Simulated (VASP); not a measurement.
# MgO2 (I4/mcm) in VASP: further runs, part 2 of 2

VASP 6.6.1. The steps go on from the part before.

## Step 3: Relaxation of cell and atoms, PBE, target pressure 104 GPa, at which the enthalpy is minimised

This run uses another cell than the first one, of 6.28 Å³/atom, 0.992 times its volume.

Input file INCAR:

```
PREC = Accurate
ENCUT = 520
EDIFF = 1E-7
ISMEAR = 0
SIGMA = 0.02
LREAL = F
LASPH = T
NELM = 100
ALGO = Normal
ISIF = 3
LWAVE = F
LCHARG = F
GGA = PE
IBRION = 2
NSW = 80
EDIFFG = -0.002
PSTRESS = 1040.0
KPAR = 4
```

Input file KPOINTS:

```
regular mesh
0
Gamma
  4 4 4
```

Input file POSCAR:

```
MgO2                                    
1.0
   -1.9972455213      1.9972455213      2.3598958270
    1.9972455213     -1.9972455213      2.3598958270
    1.9972455213      1.9972455213     -2.3598958270
  Mg              O             
     2     4
Direct
     0.2500000000000000    0.2500000000000000    0.0000000000000000
     0.7500000000000000    0.7500000000000000    0.0000000000000000
     0.1246865184112788    0.6246865184112789    0.7493730368225580
     0.6246865184112789    0.8753134815887211    0.5000000000000000
     0.8753134815887211    0.3753134815887211    0.2506269631774353
     0.3753134815887210    0.1246865184112788    0.5000000000000000
```

Potentials or basis: VASP PAW PBE potentials, release 64 (Mg, O).

Run with:

```sh
cat potpaw_PBE.64/Mg/POTCAR potpaw_PBE.64/O/POTCAR > POTCAR
mpirun -np 4 vasp_std > vasp.out
```

OUTCAR:

```text
PREC = Accurate
   ENCUT = 520
   EDIFF = 1E-7
   ISMEAR = 0
   LREAL = F
   LASPH = T
   NELM = 100
   ISIF = 3
   GGA = PE
   IBRION = 2
   NSW = 80
   EDIFFG = -0.002
   PSTRESS = 1040.0

 ion  position               nearest neighbor table
   1  0.250  0.250  0.000-   5 1.97   4 1.97   3 1.97   5 1.97   6 1.97   6 1.97   3 1.97   4 1.97
                             2 2.36   2 2.36   3 2.80   4 2.80   4 2.80   5 2.80   5 2.80   3 2.80
   2  0.750  0.750  0.000-   6 1.97   5 1.97   3 1.97   4 1.97   5 1.97   4 1.97   6 1.97   3 1.97
                             1 2.36   1 2.36   6 2.80   6 2.80   3 2.80   5 2.80   4 2.80   3 2.80
   3  0.125  0.625  0.749-   5 1.41   1 1.97   1 1.97   2 1.97   2 1.97   1 2.80   2 2.80   2 2.80
                             1 2.80
   4  0.625  0.875  0.500-   6 1.41   2 1.97   1 1.97   2 1.97   1 1.97   1 2.80   1 2.80   2 2.80
                             2 2.80
   5  0.875  0.375  0.251-   3 1.41   2 1.97   1 1.97   2 1.97   1 1.97   2 2.80   1 2.80   1 2.80
                             2 2.80
   6  0.375  0.125  0.500-   4 1.41   1 1.97   2 1.97   1 1.97   2 1.97   2 2.80   2 2.80   1 2.80
                             1 2.80

  LATTYP: Found a body centered tetragonal cell.
 ALAT       =     3.9944910426
 C/A-ratio  =     1.1815752254

  Lattice vectors:

 A1 = (  -1.9972455213,   1.9972455213,   2.3598958270)
 A2 = (   1.9972455213,  -1.9972455213,   2.3598958270)
 A3 = (   1.9972455213,   1.9972455213,  -2.3598958270)

Analysis of symmetry for initial positions (statically):
=====================================================================
 Subroutine PRICEL returns:
 Original cell was already a primitive cell.

 Routine SETGRP: Setting up the symmetry group for a
 body centered tetragonal supercell.

 Subroutine GETGRP returns: Found 16 space group operations
 (whereof  8 operations were pure point group operations)
 out of a pool of 16 trial point group operations.

The static configuration has the point symmetry C_4h.
 The point group associated with its full space group is D_4h.

Analysis of symmetry for dynamics (positions and initial velocities):
=====================================================================
 Subroutine PRICEL returns:
 Original cell was already a primitive cell.

 Routine SETGRP: Setting up the symmetry group for a
 body centered tetragonal supercell.

 Subroutine GETGRP returns: Found 16 space group operations
 (whereof  8 operations were pure point group operations)
 out of a pool of 16 trial point group operations.

The dynamic configuration has the point symmetry C_4h.
 The point group associated with its full space group is D_4h.

 Subroutine INISYM returns: Found 16 space group operations
 (whereof  8 operations are pure point group operations),
 and found     1 'primitive' translations

----------------------------------------------------------------------------------------

                                     Primitive cell

  volume of cell :      37.6544

  direct lattice vectors                    reciprocal lattice vectors
    -1.997245521  1.997245521  2.359895827     0.000000000  0.250344785  0.211873759
     1.997245521 -1.997245521  2.359895827     0.250344785  0.000000000  0.211873759
     1.997245521  1.997245521 -2.359895827     0.250344785  0.250344785  0.000000000

  length of vectors
     3.680636855  3.680636855  3.680636855     0.327967988  0.327967988  0.354040990

  position of ions in fractional coordinates (direct lattice)
[... 58 lines left out ...]
   number of dos      NEDOS =    301   number of ions     NIONS =      6
   total plane-waves  NPLWV =  21952
   dimension x,y,z NGX =    28 NGY =   28 NGZ =   28
   dimension x,y,z NGXF=    56 NGYF=   56 NGZF=   56
   ions per type =               2   4
   NGX,Y,Z   is equivalent  to a cutoff of  12.65, 12.65, 12.65 a.u.
   NGXF,Y,Z  is equivalent  to a cutoff of  25.29, 25.29, 25.29 a.u.
 SYSTEM =  unknown system
   PREC   = accura    normal or accurate (medium, high low for compatibility)
   ISTART =      0    job   : 0-new  1-cont  2-samecut
   ICHARG =      2    charge: 1-file 2-atom 10-const
   ISPIN  =      1    spin polarized calculation?
   LNONCOLLINEAR =      F non collinear calculations
   LSORBIT =      F    spin-orbit coupling
   LASPH  =      T    aspherical Exc in radial PAW
   ENCUT  =  520.0 eV  38.22 Ry    6.18 a.u.   6.84  6.84  6.84*2*pi/ulx,y,z
   NELM   =    100;   NELMIN=  2; NELMDL= -5     # of ELM steps
   EDIFF  = 0.1E-06   stopping-criterion for ELM
   LREAL  =      F    real-space projection
   EDIFFG = -.2E-02   stopping-criterion for IOM
   NSW    =     80    number of steps for IOM
   IBRION =      2    ionic relax: 0-MD 1-quasi-New 2-CG
   NFREE  =      1    steps in history (QN), initial steepest desc. (CG)
   ISIF   =      3    stress and relaxation
   ISYM   =      2    0-nonsym 1-usesym 2-fastsym
   POTIM  = 0.5000    time-step for ionic-motion
   TEBEG  =    0.0;   TEEND  =   0.0 temperature during run
   PSTRESS= 1040.0 pullay stress
   NELECT =      28.0000    total number of electrons
   NUPDOWN=      -1.0000    fix difference up-down
   EMIN   =  10.00;   EMAX   =-10.00  energy-range for DOS
   EFERMI =   0.00;   METHOD = LEGACY
   ISMEAR =     0;   SIGMA  =   0.02  broadening in eV -4-tet -1-fermi 0-gaus
   EFERMI_NEDOS =   21; number of points for ismear=-14 and -15
   IALGO  =     38    algorithm
   IMIX   =      4    mixing-type and parameters
     AMIX     =   0.40;   BMIX     =  1.00
     AMIX_MAG =   1.60;   BMIX_MAG =  1.00
  volume/ion in A,a.u.               =       6.28        42.35
  Fermi-wavevector in a.u.,A,eV,Ry     =   1.483163  2.802772 29.929728  2.199773
  Thomas-Fermi vector in A             =   2.596859
   LORBIT       =      0    0 simple, 1 ext, 2 COOP (PROOUT), +10 PAW based schemes
   GGA     = PE    functional components
   LHFCALC =     F    Hartree Fock is set to
   AEXX    =    0.0000 exact exchange contribution
   IVDW    =     0    specifies the selected vdW correction
   LEPSILON=     F    determine dielectric tensor
   LRPA    =     F    only Hartree local field effects (RPA)
 conjugate gradient relaxation of ions
 non-spin polarized calculation
 Gauss-broadening in eV      SIGMA  =   0.02
  energy-cutoff  :      520.00
  volume of cell :       37.65
 maximum number of plane-waves:      1033
   NGX = 13   NGY = 13   NGZ = 13

 number of electron      28.0000032 magnetization

 Free energy of the ion-electron system (eV)
  ---------------------------------------------------
  ext. energy  EPLUGINS =         0.00000000
  ---------------------------------------------------
  free energy    TOTEN  =       -28.00305386 eV

  energy without entropy =      -28.00305386  energy(sigma->0) =      -28.00305386

 E-fermi :   8.8719     XC(G=0): -13.1099

 val. band max:        8.7107494935   @ k =   0.5000   0.5000   0.5000
 cond. band min:      12.4412254941   @ k =  -0.2500   0.2500   0.0000
 fundamental gap:      3.7304760006
 Fermi energy:         8.8718753355

 k-point     1 :       0.0000    0.0000    0.0000
  band No.  band energies     occupation
      1     -17.0122      2.00000
      2     -13.7310      2.00000
      3      -7.9240      2.00000
      4      -7.9240      2.00000
      5      -0.1977      2.00000
      6      -0.1274      2.00000
[... 250 lines left out ...]
      5      -2.0637      2.00000
      6       0.7904      2.00000
[... 10 lines left out ...]
     17      21.0353      0.00000
     18      21.8576      0.00000

------------------------ aborting loop because EDIFF is reached ----------------------------------------

  FORCE on cell =-STRESS in cart. coord.  units (eV):
  Direction    XX          YY          ZZ          XY          YZ          ZX
  --------------------------------------------------------------------------------------
  -------------------------------------------------------------------------------------
  Total       24.4352600     24.4352600     24.4340467      0.0000000     -0.0000000      0.0000000
  in kB     1039.7090178   1039.7090178   1039.6573949      0.0000000     -0.0000000      0.0000000
  external PRESSURE =      -0.3081899 kB  Pullay stress =    1040.0000000 kB

 VOLUME and BASIS-vectors are now :
 -----------------------------------------------------------------------------
  energy-cutoff  :      520.00
  volume of cell :       37.65
      direct lattice vectors                 reciprocal lattice vectors
    -1.997245521  1.997245521  2.359895827     0.000000000  0.250344785  0.211873759
     1.997245521 -1.997245521  2.359895827     0.250344785  0.000000000  0.211873759
     1.997245521  1.997245521 -2.359895827     0.250344785  0.250344785  0.000000000

 POSITION                                       TOTAL-FORCE (eV/Angst)
 -----------------------------------------------------------------------------------
      0.00000      0.00000      1.17995         0.000000      0.000000     -0.000000
      0.00000      0.00000      3.53984         0.000000      0.000000     -0.000000
      2.49530      0.49806      0.00000        -0.000146     -0.000146      0.000000
      1.49919      0.49806      2.35990         0.000146     -0.000146      0.000000
     -0.49806      1.49919      2.35990         0.000146      0.000146     -0.000000
      0.49806      1.49919      0.00000        -0.000146      0.000146     -0.000000
 -----------------------------------------------------------------------------------
    total drift:                                0.000000      0.000000     -0.000000

  FREE ENERGIE OF THE ION-ELECTRON SYSTEM (eV)
  ---------------------------------------------------
  free  energy   TOTEN  =       -28.0030538647 eV

  energy  without entropy=      -28.0030538647  energy(sigma->0) =      -28.00305386

  enthalpy is  TOTEN    =        -3.5609552239 eV   P V=       24.4420986409

 reached required accuracy - stopping structural energy minimisation
```

Wall time 3.8 s (4 MPI ranks of Intel Xeon 6975P-C (Granite Rapids), shared host); peak memory 0.14 GiB.

What came out:

* Free energy: -28.0031 eV
* Pressure after relaxing: 104.0 GPa
* Band gap on the k mesh: 3.73 eV, indirect (least direct gap 4.93 eV)

Final structure:
```cif
data_structure
_symmetry_space_group_name_H-M 'P 1'
_symmetry_Int_Tables_number 1
_cell_length_a 3.6806
_cell_length_b 3.6806
_cell_length_c 3.6806
_cell_angle_alpha 114.273
_cell_angle_beta 114.273
_cell_angle_gamma 100.242
_cell_volume 37.65
loop_
_atom_site_label
_atom_site_type_symbol
_atom_site_fract_x
_atom_site_fract_y
_atom_site_fract_z
_atom_site_occupancy
Mg1 Mg 0.25000 0.25000 0.00000 1
Mg2 Mg 0.75000 0.75000 0.00000 1
O1 O 0.12469 0.62469 0.74937 1
O2 O 0.62469 0.87531 0.50000 1
O3 O 0.87531 0.37531 0.25063 1
O4 O 0.37531 0.12469 0.50000 1
```

Caveat: the k mesh is coarse (spacing up to 0.56 Å⁻¹), so the values aren't converged; the relaxation stopped at its first step, so nothing moved; the cell is relaxed towards a set pressure, so the enthalpy falls and the energy may rise. A k mesh can miss the band edges.
